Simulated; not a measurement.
A relaxed cell of CoW3 is given with its symmetry left out. The cell was found from a structure generator's guess, not taken from experiment.

The calculation used DFT PBE, scalar-relativistic, plane waves, PAW. Cutoff 420 eV, Γ-centred mesh, Gaussian smearing, collinear spin.

```
Co W
1.0
     4.32304    0.00000    0.00000
     0.00000    4.32304    0.00000
     0.00000    0.00000    3.20527
Co W
1 3
Direct
  0.00000 0.00000 0.00000
  0.50000 0.00000 0.50000
  0.00000 0.50000 0.50000
  0.50000 0.50000 0.00000
```

Formation energies are uncorrected and refer to the elements' standard structures at the same level.

Question: What space group does it have?

Answer: P4/mmm (No. 123), with Co and W ordered on bcc sites. Conventional cell: a = 4.323 Å, c = 3.205 Å. Around Co lie 8 W at 2.69 Å, 4 W at 3.06 Å and 2 Co at 3.21 Å; around W on a site of symmetry mmm lie 4 Co at 2.69 Å, 4 W at 2.69 Å and 6 W at 3.06–3.21 Å; around W on a site of symmetry 4/mmm lie 8 W at 2.69 Å, 4 Co at 3.06 Å and 2 W at 3.21 Å.

Question: What is its formation energy per atom?

Answer: +0.20 eV/atom. The separate elements lie lower, so it is unstable against them.

Question: Is it a metal?

Answer: Yes, bands cross the Fermi level on the 12×12×14 mesh.

Question: Which magnetic moments does it keep?

Answer: 0.44 μB per atom net, the space between the atoms included; by site: Co 1.4; W 0.2 (×2) μB.

The last run used collinear spin, a 12×12×14 mesh (in the run's order of axes) for its 4-atom cell and Gaussian smearing of 0.10 eV. Spin–orbit coupling, which can matter for W, is left out. Another magnetic order may lie lower. A later test with randomly moved atoms came back to the same energy, though modes that don't fit the test's cell weren't probed. Another cell of CoW3 relaxed alike but without spin, in P4/mmm, lies 34 meV/atom lower, so this cell isn't the stable form at this level.

Wall time of the runs with 4 atoms in the input, where recorded: PBE single point, 3.7 s; PBE cell relaxation (3 runs), 16 s to 2 min each. They ran on one thread of AMD EPYC 9R45 (Zen 5). Launch command: `dft run input.yaml --threads 1 --pin off --max-ram 2560MiB --backend cpu --events-out ev --progress --plain --runs-dir out`. The times give a sense of scale, and aren't a controlled comparison. The hosts were shared, and the program was a development build.
